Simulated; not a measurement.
## NiAs-type TiSb

Level of theory: DFT, PBEsol, scalar-relativistic, no spin polarisation; plane waves to 420 eV with PAW datasets, 10×10×6 k-mesh, Gaussian smearing of 0.05 eV; PAW files: the program's generated set soft_2.

```
CELL_PARAMETERS angstrom
3.97930 0.00000 0.00000
-1.98965 3.44618 0.00000
0.00000 0.00000 6.20980
ATOMIC_POSITIONS crystal
Ti 0.00000 0.00000 0.00000
Ti 0.00000 0.00000 0.50000
Sb 0.33333 0.66667 0.25000
Sb 0.66667 0.33333 0.75000
```

The start was a prototype's sites filled with these elements; the Crystallography Open Database holds the compound in this structure.

The cell has space group P6_3/mmc (read at 0.01 Å). In it the stress is 0.00, 0.00, 0.01, 0.00, 0.00, 0.00 GPa and the largest force component 0.000 eV/Å. Each change below starts from this cell, without further relaxation. Stress is in GPa, positive in compression, in the order xx, yy, zz, yz, xz, xy; energies are counted from the cell above and are free energies with the smearing's entropy, which match forces and stress in a metal.

Question: What happens when atom 3 (Sb) is moved by 0.12 Å along z?

Answer: The energy changes by 66.3 meV per cell, and the force on it along the shift is -1.100 eV/Å (−F/u = 9.17 eV/Å²). Stress: 0.45, 0.45, 0.06, 0.00, 0.00, 0.00.
```
atom  Fx (eV/Å)     Fy      Fz
 Ti1      0.000  0.000   0.392
 Ti2      0.000  0.000   0.475
 Sb3      0.000  0.000  -1.100
 Sb4      0.000  0.000   0.233
```
In a harmonic crystal the energy would rise by −½F·u = ½ × 9.17 × 0.12² eV = 66.0 meV, which matches.

Question: What stress follows from an engineering strain of 2 % in xy, atoms carried along?

Answer: 0.06, 0.00, 0.03, 0.00, 0.00, -1.12 GPa; the energy changes by 6.0 meV per cell.
```
atom  Fx (eV/Å)      Fy     Fz
 Ti1      0.000   0.000  0.000
 Ti2      0.000   0.000  0.000
 Sb3      0.163  -0.003  0.000
 Sb4     -0.163   0.003  0.000
```
The change of the stress over the strain gives a clamped-atom stiffness of about 56 GPa for this component.
In a harmonic crystal the energy would rise by V(½Cε² − σ₀ε), with σ₀ the stress of the unstrained cell, = 6.0 meV, which matches.

No spin–orbit coupling, a notable omission for heavy elements. The relaxed cell is 7 % smaller in volume than the cell of this structure in the Crystallography Open Database (22.91 Å³/atom, 2003).

Timing: 3 timed runs behind this (PBEsol single point; inputs of 4 atoms) took 11 to 21 s of wall time each, on 4 threads (processor not recorded). Launch command: `dft run input.yaml --threads 4 --pin off --max-ram 4096MiB --backend cpu --events-out ev --progress --plain --runs-dir out`. The program was a development build.
